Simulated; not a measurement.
# Relaxing an invented TmInF4 structure

Method: DFT PBE, scalar-relativistic, plane waves, PAW, and for the lanthanide a 4f-in-core norm-conserving potential. Cutoff 690 eV, Gaussian smearing, Γ-centred meshes. Cell and atoms relax first on a coarse mesh, the cell is then made exact in the group found at 0.06 to 0.08 Å, and last on a converged mesh; the steps can't lower the symmetry of their start. No spin polarisation.

A trial structure of TmInF4 was built thus: species swapped into a database cell of AlWO4 (Cmmm, No. 65), with Tm on the Al sites, In on the W sites and F on the O sites. Its size is a rough estimate.

Space group Cmmm (No. 65). a = 7.068 Å, b = 7.402 Å, c = 3.145 Å, α = 90.00°, β = 90.00°, γ = 90.00°
| atom | site | symmetry | x | y | z |
| --- | --- | --- | --- | --- | --- |
| Tm | 2b | mmm | 0.5000 | 0.0000 | 0.0000 |
| In | 2d | mmm | 0.0000 | 0.0000 | 0.5000 |
| F | 4h | 2mm | 0.3017 | 0.0000 | 0.5000 |
| F | 4i | m2m | 0.5000 | 0.7153 | 0.0000 |

Formation energies are uncorrected and refer to the elements' standard structures at the same level (F₂ as a molecule).

**Question.** Describe the relaxed structure.

**Answer.** The symmetry stays Cmmm (No. 65). The volume per atom grows by 52.5 %, from 13.7 to 20.9 Å³. The shortest distance goes from 2.11 Å (Tm–F) to 2.09 Å (Tm–F). The end is written in a standard setting, so origin, axes and order of atoms can differ from the start's. Conventional cell: a = 8.284 Å, b = 8.635 Å, c = 3.508 Å. Around Tm lie 6 F at 2.09–2.20 Å; around In lie 4 F at 2.70 Å, 2 F at 2.99 Å and 2 In at 3.51 Å; around F on a site of symmetry m2m lie 2 Tm at 2.20 Å, 1 F at 2.65 Å and 1 In at 2.99 Å; F on a site of symmetry 2mm has 1 Tm at 2.09 Å and 2 In at 2.70 Å.

```yaml
crystal:
  lattice:
    - [4.14176, -4.31771, 0.00000]
    - [4.14176, 4.31771, 0.00000]
    - [0.00000, 0.00000, 3.50759]
  atoms:
    - { symbol: Tm, position: [0.50000, 0.50000, 0.00000] }
    - { symbol: In, position: [0.00000, 0.00000, 0.50000] }
    - { symbol: F, position: [0.65355, 0.34645, 0.50000] }
    - { symbol: F, position: [0.34645, 0.65355, 0.50000] }
    - { symbol: F, position: [0.75279, 0.75279, 0.00000] }
    - { symbol: F, position: [0.24721, 0.24721, 0.00000] }
```

**Question.** Give its energy and gap.

**Answer.** The formation energy is −3.234 eV/atom and the gap on the 4×4×6 mesh of the 6-atom cell is 2.62 eV.

The last run used Gaussian smearing of 0.02 eV. No dispersion correction is applied, so the spacing and binding between layers, chains or molecules are poorly described. Kohn–Sham gaps at this level usually fall short of measured ones. A structure relaxed within its symmetry needn't be a true minimum. Another cell of the same search, in C2, lies 74 meV/atom lower, so this cell isn't the stable form at this level.

The lanthanide is trivalent by construction, without f bands, f moments or other valences. The reference runs of the other elements, and any phases without the lanthanide, used 420 eV, which shifts energies against them by under 10 meV/atom. The lanthanide's reference is the lowest of its hcp, dhcp and fcc cells.

Run times: 3 of the runs behind this (PBE cell relaxation; inputs of 6 atoms) took 56 s to 8.7 min of wall time each, on one thread of Arm Neoverse V1. Launch command: `dft run input.yaml --threads 1 --pin off --max-ram 2816MiB --backend cpu --events-out ev --progress --plain --runs-dir out`. The hosts were shared with other jobs. The program was a development build.
